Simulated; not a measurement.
A single layer of SnS2 after relaxation (a trial structure of the 1H type):

```
Sn S
1.0
     3.58136    0.00000    0.00000
    -1.79068    3.10155    0.00000
     0.00000    0.00000   32.00000
Sn S
1 2
Cartesian
  0.0000 0.0000 16.0000
  0.0000 2.0677 17.6141
  0.0000 2.0677 14.3859
```

Method: DFT PBE+D3(BJ), scalar-relativistic, plane waves, PAW. Cutoff 420 eV; k points 12×12×1 on the computed 3-atom cell (Γ-centred); Gaussian smearing, width 0.02 eV; no spin polarisation. The sheet is isolated along c (Coulomb cut-off).

```yaml
Band_gap_on_the_sampled_k_points: 0.78 eV
Least_direct_gap: 1.13 eV
Ionisation_potential_from_the_Kohn-Sham_band_edge: 6.36 eV
Electron_affinity_from_the_Kohn-Sham_band_edge: 5.58 eV
Bader_charges_e: Sn1 1.47, S2 -0.73, S3 -0.73
```

Path Γ–M–K–Γ, 16 steps a segment; levels in eV from the Fermi level, bands counted among those of the PAW valence electrons:

| k (1/Å) | point | band 11 | band 12 | band 13 | band 14 | band 15 | band 16 |
| --- | --- | --- | --- | --- | --- | --- | --- |
| 0.000 | Γ | -1.15 | -0.39 | -0.39 | 0.78 | 4.29 | 4.72 |
| 0.063 |  | -1.17 | -0.45 | -0.40 | 0.86 | 4.34 | 4.66 |
| 0.127 |  | -1.23 | -0.61 | -0.42 | 1.05 | 4.50 | 4.50 |
| 0.190 |  | -1.32 | -0.84 | -0.45 | 1.27 | 4.27 | 4.72 |
| 0.253 |  | -1.44 | -1.09 | -0.50 | 1.46 | 4.03 | 4.96 |
| 0.317 |  | -1.57 | -1.30 | -0.55 | 1.58 | 3.79 | 5.15 |
| 0.380 |  | -1.72 | -1.38 | -0.61 | 1.62 | 3.58 | 5.27 |
| 0.443 |  | -1.87 | -1.36 | -0.67 | 1.57 | 3.39 | 5.35 |
| 0.506 |  | -2.01 | -1.30 | -0.74 | 1.45 | 3.22 | 5.33 |
| 0.570 |  | -2.15 | -1.21 | -0.80 | 1.29 | 3.06 | 5.20 |
| 0.633 |  | -2.28 | -1.11 | -0.85 | 1.10 | 2.91 | 5.04 |
| 0.696 |  | -2.39 | -1.02 | -0.91 | 0.92 | 2.76 | 4.88 |
| 0.760 |  | -2.48 | -0.95 | -0.93 | 0.75 | 2.63 | 4.73 |
| 0.823 |  | -2.56 | -0.99 | -0.85 | 0.60 | 2.52 | 4.60 |
| 0.886 |  | -2.61 | -1.01 | -0.79 | 0.49 | 2.44 | 4.50 |
| 0.950 |  | -2.65 | -1.03 | -0.76 | 0.41 | 2.39 | 4.44 |
| 1.013 | M | -2.66 | -1.03 | -0.74 | 0.39 | 2.38 | 4.42 |
| 1.050 |  | -2.68 | -1.05 | -0.74 | 0.41 | 2.39 | 4.45 |
| 1.086 |  | -2.76 | -1.11 | -0.74 | 0.45 | 2.43 | 4.51 |
| 1.123 |  | -2.87 | -1.19 | -0.73 | 0.52 | 2.50 | 4.62 |
| 1.159 |  | -3.01 | -1.30 | -0.72 | 0.60 | 2.58 | 4.76 |
| 1.196 |  | -3.15 | -1.43 | -0.71 | 0.69 | 2.67 | 4.92 |
| 1.232 |  | -3.29 | -1.57 | -0.70 | 0.77 | 2.75 | 5.11 |
| 1.269 |  | -3.42 | -1.72 | -0.69 | 0.85 | 2.81 | 5.27 |
| 1.305 |  | -3.51 | -1.88 | -0.68 | 0.93 | 2.83 | 5.37 |
| 1.342 |  | -3.57 | -2.03 | -0.66 | 0.99 | 2.81 | 5.52 |
| 1.378 |  | -3.60 | -2.17 | -0.65 | 1.06 | 2.77 | 5.72 |
| 1.415 |  | -3.61 | -2.31 | -0.64 | 1.11 | 2.71 | 5.93 |
| 1.452 |  | -3.62 | -2.42 | -0.63 | 1.16 | 2.65 | 6.13 |
| 1.488 |  | -3.62 | -2.52 | -0.62 | 1.20 | 2.59 | 6.23 |
| 1.525 |  | -3.62 | -2.58 | -0.61 | 1.22 | 2.54 | 6.30 |
| 1.561 |  | -3.61 | -2.63 | -0.60 | 1.24 | 2.50 | 6.34 |
| 1.598 | K | -3.61 | -2.64 | -0.60 | 1.24 | 2.49 | 6.35 |
| 1.671 |  | -3.62 | -2.59 | -0.61 | 1.23 | 2.53 | 6.31 |
| 1.744 |  | -3.64 | -2.46 | -0.64 | 1.22 | 2.64 | 6.23 |
| 1.817 |  | -3.68 | -2.27 | -0.68 | 1.24 | 2.79 | 5.98 |
| 1.890 |  | -3.73 | -2.06 | -0.75 | 1.29 | 2.95 | 5.64 |
| 1.963 |  | -3.75 | -1.83 | -0.83 | 1.38 | 3.13 | 5.32 |
| 2.036 |  | -3.57 | -1.61 | -0.93 | 1.49 | 3.31 | 5.03 |
| 2.109 |  | -3.22 | -1.40 | -1.02 | 1.61 | 3.48 | 4.80 |
| 2.183 |  | -2.85 | -1.28 | -1.04 | 1.72 | 3.60 | 4.67 |
| 2.256 |  | -2.48 | -1.31 | -0.93 | 1.79 | 3.67 | 4.68 |
| 2.329 |  | -2.15 | -1.37 | -0.78 | 1.80 | 3.71 | 4.78 |
| 2.402 |  | -1.85 | -1.37 | -0.66 | 1.74 | 3.80 | 4.89 |
| 2.475 |  | -1.59 | -1.22 | -0.56 | 1.59 | 3.96 | 4.95 |
| 2.548 |  | -1.40 | -0.95 | -0.48 | 1.38 | 4.19 | 4.84 |
| 2.621 |  | -1.26 | -0.67 | -0.43 | 1.12 | 4.44 | 4.56 |
| 2.694 |  | -1.18 | -0.47 | -0.40 | 0.89 | 4.36 | 4.64 |
| 2.767 | Γ | -1.15 | -0.39 | -0.39 | 0.78 | 4.29 | 4.72 |

Cost: 1 run of about 1.2 core-minutes, on Arm Neoverse V1 (shared hosts).